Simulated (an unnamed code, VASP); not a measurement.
# Two plane-wave programs on SnS

The input POSCAR:

```
SnS
1.0
    0.0000000000      2.9654111627      2.9654111627
    2.9654111627      0.0000000000      2.9654111627
    2.9654111627      2.9654111627      0.0000000000
Sn S
1 1
Direct
    0.0000000000      0.0000000000      0.0000000000
    0.5000000000      0.5000000000      0.5000000000
```

INCAR.step1

```
SYSTEM = SnS
PREC = Accurate ; ENCUT = 520
ISMEAR = -1 ; SIGMA = 0.02
LREAL = .FALSE. ; LASPH = .TRUE.
NELM = 100 ; NBANDS = 17
GGA = PE ; ALGO = Normal
EDIFF = 1E-4 ; LWAVE = .TRUE.
LCHARG = .FALSE.
```

File INCAR.step2:

```
SYSTEM = SnS
PREC = Accurate ; ENCUT = 520
EDIFF = 1E-6 ; ISMEAR = -1
SIGMA = 0.02 ; LREAL = .FALSE.
LASPH = .TRUE. ; NELM = 100
ALGO = Normal ; ISIF = 2
LWAVE = .FALSE. ; LCHARG = .TRUE.
METAGGA = R2SCAN ; LMIXTAU = .TRUE.
LELF = .TRUE. ; LVHAR = .TRUE.
NBANDS = 17 ; ISTART = 1
```

Contents of KPOINTS:

```
Automatic mesh
0
G
  8 8 8
  0 0 0
```

Input for the unnamed code:

```yaml
crystal:
  lattice:
    - [0.0, 2.9654111627, 2.9654111627]
    - [2.9654111627, 0.0, 2.9654111627]
    - [2.9654111627, 2.9654111627, 0.0]
  atoms:
    - { symbol: Sn, position: [0.0, 0.0, 0.0] }
    - { symbol: S, position: [0.5, 0.5, 0.5] }
kpoints:
  mp_grid: { grid: [8, 8, 8] }
  band_path:
    path:
      - [0.0, 0.0, 0.0]
      - [0.5, 0.0, 0.5]
      - [0.625, 0.25, 0.625]
      - [0.375, 0.375, 0.75]
      - [0.5, 0.5, 0.5]
      - [0.5, 0.25, 0.75]
      - [0.5, 0.475, 0.525]
    npoints: 1
hamiltonian:
  xc: r2scan
scf:
  occupations: { method: fermi_dirac, width: 0.02 }
  n_extra_bands: 4
output:
  forces: true
  stress: true
  eigenvalues: true
```

Change from the starting cell: hydrostatic strain +2.1%.

Alike in both runs: task single point; functional r2SCAN; k mesh 8 × 8 × 8; occupations fermi-dirac, width 0.02 eV; no spin polarisation.

|  | VASP | unnamed code |
| --- | --- | --- |
| version | VASP 6.6.1 | unnamed code |
| potentials or method | VASP PAW PBE potentials, release 64 (Sn_d, S) | plane waves, PAW |
| plane-wave cutoff (eV) | 520 | 500 |
| valence electrons in the cell | 20 | 20 |

```csv
,VASP,unnamed code,unnamed code less VASP
pressure (GPa),-3.3,-3.3,+0.03
```

With one functional, cell and mesh, what is left measures potentials, basis and numerics.

Caveats: the PAW data sets were made with another functional, which shifts forces and pressure a little (VASP); spin-orbit coupling is left out, which moves the levels of the heavy elements. A k mesh can miss the band edges.
